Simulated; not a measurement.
All numbers below come from DFT PBE, scalar-relativistic, plane waves, PAW. Settings: cutoff 420 eV, Γ-centred meshes spaced at most about 0.3 Å⁻¹ (2π included), Gaussian smearing. No spin polarisation in the final relaxations.

All energies are static (0 K, no zero-point motion).

Two relaxed structures of Sc₃AlN₄:

A.

Space group P-4m2 (No. 115). a = 3.367 Å, b = 3.367 Å, c = 9.564 Å, α = 90.00°, β = 90.00°, γ = 90.00°
```tsv
atom	site	symmetry	x	y	z
Sc	2e	2mm.	0.0000	0.0000	0.7365
Sc	1b	-4m2	0.5000	0.5000	0.0000
Al	1c	-4m2	0.5000	0.5000	0.5000
N	2g	2mm.	0.5000	0.0000	0.8680
N	2g	2mm.	0.5000	0.0000	0.3945
```

B.

Space group Pm-3m (No. 221). a = 4.430 Å, b = 4.430 Å, c = 4.430 Å, α = 90.00°, β = 90.00°, γ = 90.00°
```json
{"atom": "Sc", "site": "3d", "symmetry": "4/mm.m", "x": "0.0000", "y": "0.0000", "z": "0.5000"}
{"atom": "Al", "site": "1b", "symmetry": "m-3m", "x": "0.5000", "y": "0.5000", "z": "0.5000"}
{"atom": "N", "site": "3c", "symmetry": "4/mm.m", "x": "0.5000", "y": "0.5000", "z": "0.0000"}
{"atom": "N", "site": "1a", "symmetry": "m-3m", "x": "0.0000", "y": "0.0000", "z": "0.0000"}
```

Task: Which form is favoured at zero pressure, and by what margin per atom?

Result: B is lower, by 127 meV/atom. A has Sc and Al ordered on zinc blende sites, space group P-4m2 (No. 115), 13.6 Å³/atom and a gap of 2.01 eV on its mesh; B has Sc and Al ordered on rock salt sites, space group Pm-3m (No. 221), 10.9 Å³/atom and a gap of 0.44 eV. Counting N atoms around Al and Sc (those within 1.25 times the shortest such distance or 1.15 times the sum of covalent radii), A has Sc 4, Al 4 and B has Sc 6, Al 6. The denser one is the lower, and pressure would at first widen the difference. In A, around Sc on a site of symmetry 2mm lie 4 N at 2.10 Å; around Al lie 4 N at 1.96 Å; N on its first site has 4 Sc at 2.10 Å; 2 more sites not described. In B, Sc is surrounded by 6 N at 2.22 Å, 4 Al at 3.13 Å and 8 Sc at 3.13 Å; around Al lie 6 N at 2.22 Å and 12 Sc at 3.13 Å; N on a site of symmetry 4/mmm is surrounded by 2 Al at 2.22 Å and 4 Sc at 2.22 Å; 1 more site not described. Both come from invented guesses. A third cell relaxed alike, in Cmmm, lies 33 meV/atom below the lower of the two.

Kohn–Sham gaps at this level usually fall short of measured ones. Cells relaxed within their symmetry can be saddle points.

Of the two forms, the rock salt ordering B is favoured by 127 meV/atom, but it is not the ground state, since the Cmmm cell lies lower still. The preference for B over A fits the Sc-rich composition: Sc³⁺ is large and its bonding to nitrogen is strongly ionic, with empty 3d states that mix with N 2p, so it favours six neighbours, as in ScN. Al³⁺ is smaller and more at home in tetrahedral coordination, as in wurtzite AlN, but it is outnumbered here.

Al pays for this in B. The cubic symmetry forces Al–N and Sc–N to the same 2.22 Å, which is near the usual length for Sc but clearly stretched for octahedral Al, so its six contacts are weak. Relief of this mismatch may be part of what lowers the Cmmm cell. The narrower gap of B probably reflects Sc 3d conduction states broadened and lowered in the denser octahedral network. Stability against separation into ScN and wurtzite AlN remains untested.

Cost: 3 of the runs behind this (PBE cell relaxation; inputs of 8 atoms) took 31 s to 1.8 min of wall time each, on one thread of Intel Xeon at 2.7 GHz. Launch command: `dft run input.yaml --threads 1 --pin off --max-ram 2560MiB --backend cpu --events-out ev --progress --plain --runs-dir out`. The hosts were shared, and the program was a development build.
